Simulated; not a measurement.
## NaSiSbO$_{5}$, a known structure type with other elements, at an estimated volume

```
CELL_PARAMETERS angstrom
3.34982 4.42887 0.00000
3.34982 -4.42887 0.00000
2.99970 0.00000 -6.53986
ATOMIC_POSITIONS crystal
Si 0.31380 0.68620 0.75000
Si 0.68620 0.31380 0.25000
O 0.62970 0.75810 0.58910
O 0.24190 0.37030 0.91090
O 0.37030 0.24190 0.41090
O 0.75810 0.62970 0.08910
Na 0.33370 0.66630 0.25000
Na 0.66630 0.33370 0.75000
Sb 0.00000 0.00000 0.00000
Sb 0.00000 0.00000 0.50000
O 0.31070 0.90750 0.88450
O 0.09250 0.68930 0.61550
O 0.68930 0.09250 0.11550
O 0.90750 0.31070 0.38450
O 0.07720 0.92280 0.25000
O 0.92280 0.07720 0.75000
```

Method: r2SCAN, no spin polarisation; PAW, plane waves to 500 eV, 5×5×4 Γ-centred mesh, fermi-dirac occupations (width 0.0486 eV), atoms fixed.

Forces: The largest is on O12 (and as large on other atoms): 3.21 eV/Å, components (1.94, 1.97, -1.62). It makes 4° with the line to a nearest neighbour, Si1 at 1.75 Å, pointing towards it.
Charges: Bader charges in e: Na +0.90, Si +3.24, Sb +3.22, O -1.52 to -1.31. In the mean Si gives up most and O takes most.
Stress: The pressure is -7.8 GPa (compression positive), so with the atoms held at these fractions the cell would first shrink; the forces are large, so a full relaxation may end otherwise. The principal stresses -9.4, -8.2, -5.6 GPa differ, so its shape would change too.
Band edges: Within 0.7 eV of the edges, the states project mainly on O p (98 %) below the gap and on Sb s (30 %), O s (23 %) and O p (22 %) above it.
Electronic structure: The gap on the k mesh is 3.61 eV; the mesh may miss the band edges, so the true gap of this level can be smaller.

Origin: a known structure type with other elements, at an estimated volume, so it need not be a known compound. 

Timing: the run behind this (16 atoms in its input) took 3.8 min of wall time on one thread (processor not recorded). The program was a development build.
